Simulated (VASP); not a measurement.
# GaAs: infrared activities and static dielectric tensor

GaAs, F-43m (no. 216), 2 atoms in the cell. PBEsol, infrared activities and static dielectric tensor; PAW potentials As, Ga_d (PBE set).

Geometry: relaxed with this functional.

## Input

INCAR:
```
SYSTEM = GaAs
PREC = Accurate
ENCUT = 510
EDIFF = 1E-8
ISMEAR = 0
SIGMA = 0.02
LREAL = .False.
LASPH = .True.
ALGO = Normal
NELM = 120
LWAVE = .False.
LCHARG = .False.
GGA = PS
IBRION = 8
NSW = 1
LEPSILON = .True.
KPAR = 2
```

KPOINTS:
```
Automatic mesh
0
Gamma
  14 14 14
  0 0 0
```

POSCAR:
```
GaAs
1.0
    0.0000000000      2.8316307741      2.8316307741
    2.8316307741      0.0000000000      2.8316307741
    2.8316307741      2.8316307741      0.0000000000
As Ga
1 1
Direct
    0.7500000000      0.7500000000      0.7500000000
    0.0000000000      0.0000000000      0.0000000000
```

Commands:
```
cat potpaw_PBE.64/As/POTCAR potpaw_PBE.64/Ga_d/POTCAR > POTCAR
mpirun -np 2 vasp_std > vasp.out
```

## Result

- Static dielectric constant, mean: 20.89
- Ion-clamped dielectric constant, mean: 18.90

Zone-centre modes:

| cm⁻¹ | infrared activity (e²/amu) |
|---|---|
| 262.1 | 0.126 |
| 262.1 | 0.126 |
| 262.1 | 0.126 |

Born effective charges (e):

| atom | xx | yy | zz | largest off-diagonal |
|---|---|---|---|---|
| As1 | -2.14 | -2.14 | -2.14 | 0.00 |
| Ga2 | 2.14 | 2.14 | 2.14 | 0.00 |

Limits: this functional's small gap, on a mesh that holds the zone centre, inflates the dielectric response, so the values lie over the material's own; the cell was relaxed beforehand at a higher cutoff and on a dense mesh; whether these settings would do for relaxing it wasn't tried.

VASP 6.6.1 took 816 s on 2 cores (AMD EPYC 7R13 (Zen 3)), a shared host.
